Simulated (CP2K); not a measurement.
Input of a CP2K 2026.2 run:

Contents of agau_scf.inp:

```
&GLOBAL
  PROJECT agau_scf
  RUN_TYPE ENERGY_FORCE
  PRINT_LEVEL LOW
&END GLOBAL
&FORCE_EVAL
  METHOD QS
  STRESS_TENSOR ANALYTICAL
  &DFT
    BASIS_SET_FILE_NAME BASIS_MOLOPT_UZH
    POTENTIAL_FILE_NAME POTENTIAL_UZH
    &MGRID
      CUTOFF 500
      REL_CUTOFF 60
      NGRIDS 5
    &END MGRID
    &QS
      METHOD GPW
      EPS_DEFAULT 1.0E-10
    &END QS
    &KPOINTS
      SCHEME MONKHORST-PACK 9 9 6
      GAMMA_CENTERED T
      SYMMETRY T
      SYMMETRY_BACKEND SPGLIB
    &END KPOINTS
    &SCF
      SCF_GUESS ATOMIC
      EPS_SCF 1.0E-6
      MAX_SCF 100
      ADDED_MOS 16
      CHOLESKY OFF
      EPS_EIGVAL 1.0E-7
      &DIAGONALIZATION ON
        ALGORITHM STANDARD
      &END DIAGONALIZATION
      &MIXING ON
        METHOD BROYDEN_MIXING
        ALPHA 0.4
        BETA 1.5
        NBUFFER 8
      &END MIXING
      &SMEAR ON
        METHOD FERMI_DIRAC
        ELECTRONIC_TEMPERATURE [K] 580.226
      &END SMEAR
    &END SCF
    &XC
      &XC_FUNCTIONAL PBE
      &END XC_FUNCTIONAL
    &END XC
    &PRINT
      &KPOINTS ON
      &END KPOINTS
      &MULLIKEN ON
      &END MULLIKEN
      &MO ON
        ENERGIES T
        OCCUPATION_NUMBERS T
        &EACH
          QS_SCF 0
        &END EACH
        ADD_LAST NUMERIC
      &END MO
      &LOWDIN ON
      &END LOWDIN
      &HIRSHFELD ON
        SHAPE_FUNCTION DENSITY
      &END HIRSHFELD
    &END PRINT
  &END DFT
  &SUBSYS
    &CELL
      A 2.9180000000 0.0000000000 0.0000000000
      B 0.0000000000 2.9180000000 0.0000000000
      C 0.0000000000 0.0000000000 4.1895200000
      PERIODIC XYZ
    &END CELL
    &COORD
      Ag  -0.0232214440 0.0079836480 0.0471572371
      Au  1.4654779600 1.4944507820 2.0664807400
    &END COORD
    &KIND Ag
      BASIS_SET TZVP-MOLOPT-PBE-GTH-q11
      POTENTIAL GTH-PBE-q11
    &END KIND
    &KIND Au
      BASIS_SET TZVP-MOLOPT-PBE-GTH-q11
      POTENTIAL GTH-PBE-q11
    &END KIND
    &PRINT
      &ATOMIC_COORDINATES ON
      &END ATOMIC_COORDINATES
      &CELL ON
      &END CELL
    &END PRINT
  &END SUBSYS
  &PRINT
    &FORCES ON
    &END FORCES
    &STRESS_TENSOR ON
    &END STRESS_TENSOR
  &END PRINT
&END FORCE_EVAL
```

Potentials or basis: POTENTIAL_UZH Ag GTH-PBE-q11, Au GTH-PBE-q11; TZVP-MOLOPT-PBE-GTH basis.

The run is started by

```sh
$ OMP_NUM_THREADS=1 cp2k.psmp -i agau_scf.inp -o agau_scf.out
```

**Question.** Predict the band gap on the k mesh.

**Answer.** None (metal or under the smearing width).

**Question.** Estimate the Hirshfeld charges.

**Answer.** Ag +0.02; Au -0.02 e.

Stress tensor (GPa, compression positive):
```
 1.86  0.03 -0.18
 0.03  1.86 -0.17
-0.18 -0.17  2.45
```

Caveat: the basis of atomic orbitals isn't converged, which shifts pressures, moduli and gaps. The run has no spin-orbit coupling, so splittings on Au are missing.

Run time: the PBE single point behind this (2 atoms in its input) needed 2 min on one thread of Arm Neoverse V2. The host was shared with other jobs.
